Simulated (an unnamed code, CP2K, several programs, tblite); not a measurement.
Energy against volume for an ordered 8-atom cell of Sc3BN4 on the wurtzite lattice (P3m1) (no longer in that coordination), at fixed shape and fractional coordinates, computed by several methods (PBE and r2SCAN, where shown, with plane waves in the unnamed code); the cell shown is that of r2SCAN. With free coordinates or axes held, a curve is too stiff, and on another method's shape its minimum isn't the method's own volume. The symmetry is P3m1 (No. 156, trigonal); a = 3.388 Å, c = 10.091 Å in the conventional setting, 12.54 Å³ an atom. B is surrounded by 4 N at 1.42–2.01 Å; Sc is surrounded by 4 N at 2.07–2.09 Å; Sc is surrounded by 5 N at 2.02–2.40 Å; Sc is surrounded by 4 N at 2.08–2.12 Å; N is surrounded by 1 B at 1.42 Å and 3 Sc at 2.02 Å; N is surrounded by 4 Sc at 2.08–2.09 Å; N is surrounded by 4 Sc at 2.07–2.11 Å; N is surrounded by 3 B at 2.01 Å and 2 Sc at 2.12–2.40 Å. (Calculated; spin-unpolarised; the phase may be known or hypothetical.) Energies count from each curve's lowest point; fits are third-order Birch-Murnaghan.

```cif
data_structure
_symmetry_space_group_name_H-M 'P3m1'
_symmetry_Int_Tables_number 156
_cell_length_a 3.3877
_cell_length_b 3.3877
_cell_length_c 10.0908
_cell_angle_alpha 90.000
_cell_angle_beta 90.000
_cell_angle_gamma 120.000
_cell_volume 100.29
loop_
_atom_site_label
_atom_site_type_symbol
_atom_site_symmetry_multiplicity
_atom_site_Wyckoff_symbol
_atom_site_fract_x
_atom_site_fract_y
_atom_site_fract_z
_atom_site_occupancy
B1 B 1 b 0.33333 0.66667 0.02222 1
Sc1 Sc 1 b 0.33333 0.66667 0.48950 1
Sc2 Sc 1 c 0.66667 0.33333 0.21375 1
Sc3 Sc 1 c 0.66667 0.33333 0.76608 1
N1 N 1 b 0.33333 0.66667 0.16286 1
N2 N 1 b 0.33333 0.66667 0.69695 1
N3 N 1 c 0.66667 0.33333 0.42258 1
N4 N 1 c 0.66667 0.33333 0.97606 1
```

light PBE (260 eV and a coarse mesh), on the shape of the cell shown:
```tsv
V (Å³/atom)	E (meV/atom)
11.534	61.26
12.035	20.70
12.537	0.00
13.038	12.30
13.540	24.46
14.041	63.45
```
The points scatter about the fit by more than 0.3 meV an atom, since at so low a cutoff the number of plane waves jumps with the volume, so no fit is quoted.

GFN1-xTB (tblite), on the shape of the cell shown, as a cluster of 72 atoms at the zone centre:

| V (Å³/atom) | E (meV/atom) |
| --- | --- |
| 11.032 | 1.52 |
| 11.784 | 0.00 |
| 12.537 | 22.02 |
| 13.289 | 53.05 |
| 14.041 | 94.40 |

This method gives a far smaller gap than DFT in a full basis, or none.
The points scatter about the fit by more than 0.3 meV an atom, so no fit is quoted.

Problem. PBE/DZVP (CP2K), on the shape of the cell shown, gives
```tsv
V (Å³/atom)	E (meV/atom)
11.032	134.39
11.784	35.98
12.537	0.00
13.289	10.96
14.041	56.72
```
What equilibrium volume and bulk modulus follow?

Solution. V₀ = 12.71 Å³ an atom and B₀ = 156 GPa.

Problem. r2SCAN, on the shape of its own relaxed cell, gives
```csv
V (Å³/atom),E (meV/atom)
11.784,25.87
12.161,6.15
12.537,0.00
12.913,5.59
13.289,21.32
```
What equilibrium volume and bulk modulus follow?

Solution. V₀ = 12.54 Å³ an atom and B₀ = 166 GPa.

Problem. PBE/SZV (CP2K), on the shape of the cell shown, gives
```
V (Å³/atom)  E (meV/atom)
     11.032         74.82
     11.784          5.37
     12.537          0.00
     13.289         41.58
     14.041        116.80
```
What equilibrium volume and bulk modulus follow?

Solution. V₀ = 12.22 Å³ an atom and B₀ = 183 GPa.

Wall time of the runs, where recorded: PBE single point in the unnamed code (6 runs, 8 atoms), 2.4 to 3.3 s each on 2 threads; r2SCAN single point in the unnamed code (5 runs, 8 atoms), 17 to 20 s each on 2 threads. They ran on Arm Neoverse N1. The hosts were shared with other jobs. The unnamed code was a development build.
